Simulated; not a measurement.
The elements of this relaxed trial crystal are hidden behind letters.

```
lattice vectors (Å)
   4.7994    0.0000    0.0000
   0.0000    4.7994    0.0000
   0.0000    0.0000    3.1763
fractional positions
X 0.0000 0.0000 0.0000
X 0.5000 0.5000 0.5000
Z 0.6957 0.3043 0.0000
Z 0.8043 0.8043 0.5000
Z 0.3043 0.6957 0.0000
Z 0.1957 0.1957 0.5000
```

Computed with DFT PBE, scalar-relativistic, plane waves, PAW. The final run on the 6-atom cell used 420 eV, a Γ-centred 6×6×8 mesh, 0.02 eV smearing and no spin polarisation.

* Space group: P4_2/mnm (No. 136)
* Conventional cell: a = 4.799 Å, c = 3.176 Å
* Volume per atom: 12.19 Å³
* Density: 4.69 g/cm³
* Energy over the elements: −2.293 eV/atom
* Gap on the 6×6×8 mesh of the 6-atom cell: 3.52 eV

Energies are uncorrected and count from the elements' standard states at the same level.

Question: X is a d-block element of period 4 and Z is a p-block element of period 2. Which elements are they?

Answer: X = Zn, Z = F, so the formula is ZnF2, here in the rutile type. Density times volume gives a mean mass of 4.69 × 12.19/1.6605 = 34.4 u per atom, and this set has 34.5 u. Among the elements that the hints allow, noble gases aside, only these give it. Around Zn lie 6 F at 2.07 Å; around F lie 3 Zn at 2.07 Å.

Kohn–Sham gaps at this level usually fall short of measured ones. A structure relaxed within its symmetry needn't be a true minimum.

Wall-clock times with 6 atoms in the input, where recorded: PBE single point, 14 s; PBE cell relaxation (2 runs), 64 s to 2.1 min each. They ran on one thread of Intel Xeon at 2.5 GHz (Skylake/Cascade Lake). Launch command: `dft run input.yaml --threads 1 --pin off --max-ram 2560MiB --backend cpu --events-out ev --progress --plain --runs-dir out`. Each time covers all that its run computed. The hosts were shared with other jobs. The program was a development build.
